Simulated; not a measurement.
All numbers below come from an electronic-structure code, DFT PBE, scalar-relativistic, plane waves, PAW. All cells share a 420 eV cutoff and Γ-centred k meshes spaced about 0.3 Å⁻¹ or finer (0.25 for metals, 2π included). No spin polarisation.

This relaxed Al3Si2N3 cell comes from a structure search over trial cells.

```cif
data_structure
_symmetry_space_group_name_H-M 'P 1'
_symmetry_Int_Tables_number 1
_cell_length_a 3.2366
_cell_length_b 3.2366
_cell_length_c 11.1214
_cell_angle_alpha 90.000
_cell_angle_beta 90.000
_cell_angle_gamma 120.000
_cell_volume 100.89
loop_
_atom_site_label
_atom_site_type_symbol
_atom_site_fract_x
_atom_site_fract_y
_atom_site_fract_z
_atom_site_occupancy
Al1 Al 0.33333 0.66667 0.51325 1
Al2 Al 0.33333 0.66667 0.96102 1
Al3 Al 0.66667 0.33333 0.73712 1
Si1 Si 0.33333 0.66667 0.18566 1
Si2 Si 0.66667 0.33333 0.29771 1
N1 N 0.66667 0.33333 0.46323 1
N2 N 0.66667 0.33333 0.90807 1
N3 N 0.33333 0.66667 0.68394 1
```

Question: Is this structure dynamically stable?

Answer: As far as tested, yes. The phonons on a 3×3×1 q mesh of the computed 8-atom cell show no imaginary mode. (Phonon run: 12×12×4 k mesh, Gaussian smearing of 0.10 eV.) After random moves of the atoms it relaxes back. The optical modes at Γ run from 79 to 763 cm⁻¹. Al on its first site is surrounded by 4 N at 1.90–1.95 Å; around Al on its second site lie 3 N at 1.96 Å and 1 Si at 2.50 Å; Si on its first site is surrounded by 3 Si at 2.25 Å and 1 Al at 2.50 Å; N on its first site is surrounded by 1 Si at 1.84 Å and 3 Al at 1.95 Å; 4 more sites not described.

Phonons of metals hang on the k mesh and the smearing.

Wall time of the runs, where recorded: PBE cell relaxation (8 atoms), 45 s on one thread; PBE phonon run, 6.1 min on 3 threads. They ran on AMD EPYC 9R45 (Zen 5). Launch command of the longer: `dft run input.yaml --threads 3 --pin off --max-ram 7680MiB --backend cpu --events-out ev --progress --plain --runs-dir out`. This isn't a like-for-like benchmark. The hosts were shared, and the program was a development build.
